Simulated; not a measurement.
**Spin–orbit splittings in PtS**

```
CELL_PARAMETERS angstrom
0.00000 2.70742 2.70742
2.70742 0.00000 2.70742
2.70742 2.70742 0.00000
ATOMIC_POSITIONS crystal
Pt 0.00000 0.00000 0.00000
S 0.25000 0.25000 0.25000
```

Atoms are numbered in the order listed.

The cell was built from the zincblende type and relaxed in the same program, and has space group F-43m; it needn't be a known or the stable phase.

Methods: DFT, PBE, all-electron LAPW, scalar-relativistic; DFT, PBE, all-electron LAPW, Dirac equation with spin-orbit coupling.

The runs use a Γ-centred 12×12×12 k mesh, Fermi–Dirac smearing of 0.03 eV, basis error target 0.5 meV/atom, no spin polarisation.

Levels between -8 and 5 eV, each run counted from its own valence-band top where it has a gap, else its Fermi level. Scalar levels are listed once for both spins; with the coupling every spinor state is counted. Levels near the edges of the range can cross them.

**Question.** At Γ (0.000, 0.000, 0.000) the scalar-relativistic levels are -6.32 (×3), -3.18 (×2), 0.94, 2.23 (×3). What are they with spin–orbit coupling?

**Answer.** -6.55 (×4), -6.21 (×2), -3.28 (×4), 0.88 (×2), 2.08 (×4), 2.45 (×2).

**Question.** At L (0.000, 0.000, 0.500) the scalar-relativistic levels are -6.59, -5.92 (×2), -2.94 (×2), -2.66, 0.46 (×2), 3.11. What are they with spin–orbit coupling?

**Answer.** -6.65 (×2), -6.24 (×2), -5.82 (×2), -3.70 (×2), -2.80 (×2), -2.35 (×2), 0.29 (×2), 0.51 (×2), 3.05 (×2).

**Question.** At X (-0.500, -0.500, 0.000) the scalar-relativistic levels are -7.24, -5.06 (×2), -3.23, -2.65, -2.60, -1.48 (×2). What are they with spin–orbit coupling?

**Answer.** -7.31 (×2), -5.22 (×2), -5.20 (×2), -3.55 (×2), -2.83 (×2), -2.51 (×2), -1.52 (×2), -1.38 (×2), 4.94 (×2).

Of two timed runs behind this (inputs of 2 atoms), the shorter needed 35 s of wall time and the longer 4.6 min, on one thread (processor not recorded). The program was a development build.
